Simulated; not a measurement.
# ¹⁸¹Ta nuclear quadrupole resonance in TaNO

Cell: an entry of the Crystallography Open Database (COD), ions relaxed with PBE at fixed cell.

Space group P2_1/c (No. 14); a = 4.9900, b = 5.0500, c = 5.2000 Å, β = 99.80°.

```csv
site,Wyckoff,site symmetry,x,y,z
Ta,4e,1,0.2938,0.0456,0.2159
N,4e,1,0.4428,0.7559,0.4798
O,4e,1,0.0621,0.3258,0.3467
```

One atom of each set is listed.

The numbers come from a DFT calculation (r2SCAN, plane waves and PAW (field gradients read without the response of the frozen cores, which leaves them typically 4 to 6 % off), scalar-relativistic, 500 eV cutoff, Γ-centred 5×5×5 k-points, Fermi–Dirac smearing 0.02 eV).

¹⁸¹Ta: I = 7/2, Q = 3170 mb (year-2017 value). Static lattice, zero field.

Task: At which frequencies do the ¹⁸¹Ta NQR lines lie?

Result: For I = 7/2 and η = 0 the lines are |C_Q|/14 times 1, 2 and 3; η shifts the lowest up most. At large η the states mix, and weaker lines appear at sums of the main ones; lines under 5 % of the strongest are left out.

```csv
site,atoms,V_zz (10²¹ V/m²),C_Q (MHz),η,line frequencies (MHz)
Ta,4,-11.90,-912,0.77,"118.6, 144.6, 182.9, 263.2"
```

Without spin–orbit coupling the gradients at and beside Ta can be off by some per cent, at some sites by more.

The run behind this (12 atoms in its input) took 50 s of wall time on one thread of Intel Xeon Platinum 8175M (Skylake/Cascade Lake), with a peak memory of 0.86 GiB. Launch command: `dft run input.yaml --threads 1 --pin off --max-ram 3072MiB --backend cpu --events-out ev --progress --plain --runs-dir out`. The host was shared, so the time is rough. The program was a development build.
